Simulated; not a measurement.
CaCrF$_{6}$ in the program, single run

input.yaml:

```yaml
crystal:
  lattice:
    - [2.704239, 4.678439, 0.002373]
    - [-2.713595, 4.683841, 0.007592]
    - [-0.001496, -3.115673, 4.782487]
  atoms:
    - { symbol: Cr, position: [0.005689, 0.993477, 0.957577], spin: 1.5 }
    - { symbol: Ca, position: [0.485607, 0.538769, 0.48262] }
    - { symbol: F, position: [0.211467, 0.59647, 0.753477] }
    - { symbol: F, position: [0.942067, 0.21939, 0.799276] }
    - { symbol: F, position: [0.627412, 0.955482, 0.786934] }
    - { symbol: F, position: [0.782292, 0.349954, 0.205487] }
    - { symbol: F, position: [0.115966, 0.7985, 0.273284] }
    - { symbol: F, position: [0.377069, 0.095267, 0.265221] }
kpoints:
  mp_grid: { grid: [4, 4, 4], shift: [0.5, 0.0, 0.5] }
magnetization:
  spin_polarized: true
scf:
  occupations: { method: fermi_dirac }
  eigensolver: { kind: davidson }
hamiltonian:
  pseudopotentials: { kind: paw }
  xc: r2scan
basis:
  ecutwfc: 500
output:
  forces: true
  stress: true
  eigenvalues: true
  write_density: true
  write_potential: true
  elf: true
  volumetric_format: npy
```

Launch command:

```bash
dft run input.yaml --threads 1 --pin off --max-ram 2560MiB --backend cpu --events-out ev --progress --plain --runs-dir out
```

Origin of the cell: a strained cell with displaced atoms, so it need not be a known compound.

The smearing width isn't typed, so it takes its default of 0.1 eV.

Output (shortened):

```
SCF iter   1: F=—  HF=-10073.406898 eV  Δρ=6.93e-2  dr2=1.49e1  dr2_τ=9.86e-2  dr2_m=7.59e-1  M=2.000 μB ∫|m|=2.097 μB
SCF iter   2: F=—  HF=-10070.832723 eV  Δρ=2.69e-2  dr2=4.68e0  dr2_τ=4.89e-2  dr2_m=2.62e-2  M=2.000 μB ∫|m|=2.089 μB  κ⁻¹=1.0e0(r=1)
SCF iter   3: F=—  HF=-10070.316721 eV  Δρ=1.66e-2  dr2=2.27e0  dr2_τ=9.66e-3  dr2_m=7.25e-3  M=2.000 μB ∫|m|=2.128 μB  defer=26  κ⁻¹=4.0e-2(r=2)
SCF iter   4: F=—  HF=-10070.306888 eV  Δρ=1.05e-2  dr2=1.11e0  dr2_τ=4.97e-3  dr2_m=1.21e-3  M=2.000 μB ∫|m|=2.188 μB  defer=97  κ⁻¹=2.2e-2(r=3)
SCF iter   5: F=—  HF=-10070.037934 eV  Δρ=7.75e-3  dr2=2.43e-1  dr2_τ=5.89e-3  dr2_m=1.21e-2  M=2.000 μB ∫|m|=2.267 μB  defer=101  κ⁻¹=3.1e-3(r=4)
SCF iter   6: F=—  HF=-10071.255226 eV  Δρ=3.65e-2  dr2=6.41e-1  dr2_τ=2.90e-2  dr2_m=3.47e-1  M=2.000 μB ∫|m|=2.241 μB  defer=68
SCF iter   7: F=—  HF=-10070.058522 eV  Δρ=9.02e-3  dr2=2.55e-1  dr2_τ=5.49e-3  dr2_m=3.78e-3  M=2.000 μB ∫|m|=2.291 μB  defer=31
SCF iter   8: F=—  HF=-10070.051887 eV  Δρ=4.21e-3  dr2=7.54e-2  dr2_τ=1.22e-3  dr2_m=4.45e-4  M=2.000 μB ∫|m|=2.302 μB  defer=3  κ⁻¹=1.0e0(r=1)
SCF iter   9: F=—  HF=-10071.208097 eV  Δρ=3.72e-2  dr2=4.98e-1  dr2_τ=3.12e-2  dr2_m=4.10e-1  M=2.000 μB ∫|m|=2.266 μB  defer=8
SCF iter  10: F=—  HF=-10070.134545 eV  Δρ=7.94e-3  dr2=1.51e-1  dr2_τ=4.77e-3  dr2_m=3.72e-3  M=2.000 μB ∫|m|=2.290 μB  defer=52
[… 18 lines left out …]
SCF iter  29: F=—  HF=-10070.119007 eV  Δρ=2.55e-4  dr2=5.74e-5  dr2_τ=3.11e-6  dr2_m=7.16e-6  M=2.000 μB ∫|m|=2.249 μB  κ⁻¹=2.6e-3(r=8)
SCF iter  30: F=—  HF=-10070.119408 eV  Δρ=1.74e-4  dr2=2.81e-5  dr2_τ=9.94e-7  dr2_m=4.02e-6  M=2.000 μB ∫|m|=2.250 μB  κ⁻¹=1.7e-3(r=8)
SCF iter  31: F=—  HF=-10070.119508 eV  Δρ=1.70e-4  dr2=2.07e-5  dr2_τ=7.71e-7  dr2_m=6.76e-6  M=2.000 μB ∫|m|=2.251 μB  κ⁻¹=2.3e-3(r=8)
SCF iter  32: F=—  HF=-10070.119522 eV  Δρ=8.99e-5  dr2=8.53e-6  dr2_τ=2.92e-7  dr2_m=9.78e-7  M=2.000 μB ∫|m|=2.252 μB  κ⁻¹=1.3e-3(r=8)
SCF iter  33: F=—  HF=-10070.119550 eV  Δρ=5.39e-5  dr2=4.21e-6  dr2_τ=9.14e-8  dr2_m=4.75e-7  M=2.000 μB ∫|m|=2.252 μB  κ⁻¹=9.9e-4(r=8)
SCF iter  34: F=—  HF=-10070.119554 eV  Δρ=3.13e-5  dr2=1.49e-6  dr2_τ=2.84e-8  dr2_m=1.32e-7  M=2.000 μB ∫|m|=2.253 μB  κ⁻¹=1.5e-3(r=8)
SCF iter  35: F=—  HF=-10070.119557 eV  Δρ=1.96e-5  dr2=7.85e-7  dr2_τ=1.73e-8  dr2_m=3.24e-8  M=2.000 μB ∫|m|=2.253 μB  κ⁻¹=6.6e-4(r=8)
SCF iter  36: F=—  HF=-10070.119558 eV  Δρ=1.21e-5  dr2=3.45e-7  dr2_τ=5.72e-9  dr2_m=1.07e-8  M=2.000 μB ∫|m|=2.253 μB  κ⁻¹=2.5e-4(r=8)
SCF iter  37: F=—  HF=-10070.119558 eV  Δρ=8.11e-6  dr2=1.30e-7  dr2_τ=2.30e-9  dr2_m=7.65e-9  M=2.000 μB ∫|m|=2.253 μB  κ⁻¹=4.4e-4(r=8)
SCF iter  38: F=-10070.119558 eV  HF=-10070.119558 eV  Δρ=5.48e-6  dr2=5.92e-8  dr2_τ=1.75e-9  dr2_m=9.44e-10  M=2.000 μB ∫|m|=2.253 μB
SCF 1 converged in 38 iterations: F = -10070.119558 eV  dr2 = 5.92e-8
this state was not tested for a lower state beside it, because the mixer in use, unlike msr1, does not test its closes by its own steps (another_mixer; see scf.mixing.algorithm and scf.lower_state_search)
SCF converged after 38 iterations
Magnetization: 2.0000 μB (34.0000 up, 32.0000 down)
Absolute magnetization: 2.2646 μB (∫|ρ↑−ρ↓|, with the PAW one-centre terms)
Spin contamination: 0.0324 ħ² per cell (⟨S²⟩ above its minimum at these occupations)
Per-site moments (μB) at R_I (Å): [(1.539986, 0.685117), (0.000316, 0.817069), (0.001623, 0.793036), (0.010286, 0.685117), (0.010766, 0.773784), (-0.013770, 0.814974), (-0.016707, 0.817069), (-0.004035, 0.852977)]
Free energy (F): -10070.119558 eV
Harris-Foulkes:  -10070.119558 eV  (|F-HF|=2.38e-8)
Internal energy: -10070.105183 eV  (E = F + TS)
E sigma→0 (E₀):  -10070.112370 eV
Entropy (-TS):   -0.014375 eV (-1.797 meV/atom)
Fermi energy:    1.261719 eV
--- Per-component energies (eV) ---
  E_band       = -913.869534
  E_kinetic    = 1852.746285
  E_local      = -7128.801965  (includes V_loc(G=0)·N_el)
  E_nonlocal   = 573.936900
  E_hartree    = 2755.277510
  E_xc         = -745.606494
  E_vxc        = -1086.183557  (∫ρ·V_xc dr)
  E_paw        = -3277.911525  (= ΣΔE_a)
  E_vpaw       = -712.584047  (= ΣTr[D̂ρ^β])
  E_aug_tail   = 0.006440  (compensation charges beyond the density's cutoff)
  E_vtau       = 76.456760  (kinetic-family band-sum trace: ∫τ·v_τ [+ j·A + Jᵃ·Aᵃ] dr)
  E_ewald      = -4099.070992
  E_core_change = -0.681342  (= ΣΔE_core)
  E_smearing   = -0.014375  (= −TS)
  Σ components = -10070.119558   (vs F -10070.119558, Δ=0.00e0)
--- Forces (eV/Å), atoms counted from 1 ---
  atom   1  Cr     0.840522    -3.164757     4.455246
  atom   2  Ca     1.739079    -0.370106     0.433566
  atom   3  F     -1.962863     0.855240     0.969845
  atom   4  F     -0.706356     1.577109    -1.370963
  atom   5  F      1.409103     0.773573     0.070008
  atom   6  F      1.236492     0.165962    -0.599757
  atom   7  F     -1.916018     0.917635    -2.191009
  atom   8  F     -0.639962    -0.754587    -1.766945
  max |Σ_I F_I| component: 6.84e-5 eV/Å
--- Stress (GPa, compression-positive) ---
       -7.298213      -2.780472       4.407393
       -2.780460      -5.830688      -3.268916
        4.407720      -3.268951      -7.862581
  P = ⅓ Tr σ = -6.9972 GPa (-69.972 kbar)
```

Caveats: one start, so the magnetic state may not be the lowest.

Time: 2.5 min on 1 thread of Intel(R) Xeon(R) 6975P-C (Granite Rapids), on a shared host, peak memory 0.87 GiB, from the program's own first density.
